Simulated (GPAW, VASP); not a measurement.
This is a calculation of CuS for GPAW 26.7.0 (ASE script). Measurements of this composition are mostly on another form, of space group No. 194.

File run.py:

```python
from ase import Atoms
from ase.dft.bandgap import bandgap
from ase.io import write
from ase.units import GPa
from gpaw import GPAW, PW

atoms = Atoms(['Cu', 'S'],
              cell=[[3.4355487211, 0.0, 0.0],
                    [-1.7177743606, 2.9752724684, 0.0],
                    [0.0, 0.0, 3.35292534]],
              scaled_positions=[[0.0, 0.0, 0.0],
                                [0.6666666667, 0.3333333333, 0.5]],
              pbc=True)
atoms.set_initial_magnetic_moments([0.6, 0.0])

calc = GPAW(mode=PW(600),
            xc='MGGA_X_R2SCAN+MGGA_C_R2SCAN',
            kpts={'size': (6, 6, 6), 'gamma': True},
            occupations={'name': 'methfessel-paxton', 'order': 0, 'width': 0.05},
            setups={'Cu': ':d,5.0'},
            nbands=19,
            convergence={'density': 1e-05, 'energy': 1e-05},
            maxiter=150,
            txt='gpaw.txt')
atoms.calc = calc
energy = atoms.get_potential_energy()
forces = atoms.get_forces()
stress = atoms.get_stress()
calc.write('gs.gpw')
write('result.traj', atoms)
print(f'Energy: {energy:.6f} eV')
print('Forces (eV/A):')
print(forces.round(4))
print('Stress (GPa):', (stress / GPa).round(3))
print('Moments:', calc.get_magnetic_moments().round(3))
print('Fermi level:', round(calc.get_fermi_level(), 4), 'eV')
print(f'Gap: {bandgap(calc)[0]:.4f} eV, direct: {bandgap(calc, direct=True)[0]:.4f} eV')
```

Potentials or basis: GPAW PAW data sets (gpaw-data 1.2.1), pw.

Command:

```console
$ OMP_NUM_THREADS=1 python run.py
```

What does the same run look like in VASP 6.6.1? Potentials or basis there: PBE PAW files Cu, S, 520 eV.

As run (cutoffs and basis follow the program's own potentials, and thresholds, step limits or extra output files can differ):

INCAR

```
SYSTEM = CuS
PREC = Accurate
ENCUT = 520
EDIFF = 1E-7
ISMEAR = 0
SIGMA = 0.05
LREAL = .False.
LASPH = .True.
NELM = 80
ALGO = Normal
ISIF = 2
LWAVE = .False.
LCHARG = .False.
ISPIN = 2
MAGMOM = 0.6 0
LORBIT = 11
LMAXMIX = 4
LDAU = .True.
LDAUTYPE = 2
LDAUL = 2 -1
LDAUU = 5 0
LDAUJ = 0 0
LDAUPRINT = 1
METAGGA = R2SCAN
LMIXTAU = .True.
NBANDS = 20
```

KPOINTS

```
Automatic mesh
0
Gamma
  6 6 6
  0 0 0
```

POSCAR

```
CuS
1.0
    3.4355487200      0.0000000000      0.0000000000
   -1.7177743600      2.9752724700      0.0000000000
    0.0000000000      0.0000000000      3.3529253400
Cu S
1 1
Direct
    0.0000000000      0.0000000000      0.0000000000
    0.6666666667      0.3333333333      0.5000000000
```

Potentials or basis: VASP PAW PBE potentials, release 64 (Cu, S).

Run with:

```console
$ cat potpaw_PBE.64/Cu/POTCAR potpaw_PBE.64/S/POTCAR > POTCAR
$ mpirun -np 1 vasp_std > vasp.out
```

Both were run:

|  | GPAW | VASP |
| --- | --- | --- |
| Pressure | -9.4 GPa | -10.5 GPa |
| Net moment | 0.24 μB per cell | 0.25 μB per cell |

GPAW's potentials were made for PBE. VASP's potentials were made for PBE.

The magnetic state is the one that the start led to; the real crystal's order can differ.

How U acts hangs on each program's projectors.

Pressure is positive in compression.

Wall times: r2SCAN+U single point in GPAW, 41 s on one thread. They ran on Intel Xeon 6975P-C (Granite Rapids). The hosts were shared with other jobs.
